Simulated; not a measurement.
Level of theory: DFT PBE, scalar-relativistic, plane waves, PAW. Settings: cutoff 420 eV, Γ-centred meshes spaced at most about 0.3 Å⁻¹, and about 0.25 Å⁻¹ or finer for metals (2π included), Gaussian smearing. No spin polarisation.

All energies are static (0 K, no zero-point motion).

Two relaxed structures of Li2TaO2:

A.

```xyz
5
Lattice="2.8654 0.0000 0.0000 -1.4327 2.4815 0.0000 0.0000 0.0000 8.2135" Properties=species:S:1:pos:R:3 pbc="T T T"
Li    1.4327    0.8272    2.5113
Li    0.0000    1.6543    5.7022
Ta    0.0000    0.0000    0.0000
O     1.4327    0.8272    6.7252
O     0.0000    1.6543    1.4883
```

B.

```xyz
5
Lattice="4.0884 0.0000 0.0000 0.0000 4.0884 0.0000 0.0000 0.0000 3.7773" Properties=species:S:1:pos:R:3 pbc="T T T"
Li    2.0442    0.0000    0.0000
Li    0.0000    2.0442    0.0000
Ta    2.0442    2.0442    1.8887
O     2.0442    0.0000    1.8887
O     0.0000    2.0442    1.8887
```

Problem. Which would you expect to be lower, and how large is the difference?

Solution. A is lower, by 120 meV/atom. A has space group P-3m1 (No. 164), 11.7 Å³/atom and no gap on its mesh; B has space group P4/mmm (No. 123), 12.6 Å³/atom and no gap. Counting O atoms around Li and Ta (those within 1.25 times the shortest such distance or 1.15 times the sum of covalent radii), A has Li 3, Ta 6 and B has Li 2, Ta 4. In A, Li has 3 O at 1.95 Å, 6 Li at 2.87 Å and 3 Ta at 3.01 Å; Ta has 6 O at 2.23 Å, 6 Ta at 2.87 Å and 6 Li at 3.01 Å; O has 3 Li at 1.95 Å and 3 Ta at 2.23 Å. In B, around Li lie 2 O at 1.89 Å and 4 Ta at 2.78 Å; Ta has 4 O at 2.04 Å and 8 Li at 2.78 Å; O is surrounded by 2 Li at 1.89 Å and 2 Ta at 2.04 Å. Both come from invented guesses.

No dispersion correction is applied, so the spacing and binding between layers, chains or molecules are poorly described (P-3m1), and this can change margins and order among such cells. These runs have no spin–orbit coupling, which can matter for Ta. In P-3m1, P4/mmm an odd number of electrons in the primitive cell allows no gap without spin; a larger cell or a magnetic state could open one. A magnetic state wasn't ruled out in cells without spin, among them P-3m1, P4/mmm. Cells relaxed within their symmetry can be saddle points.
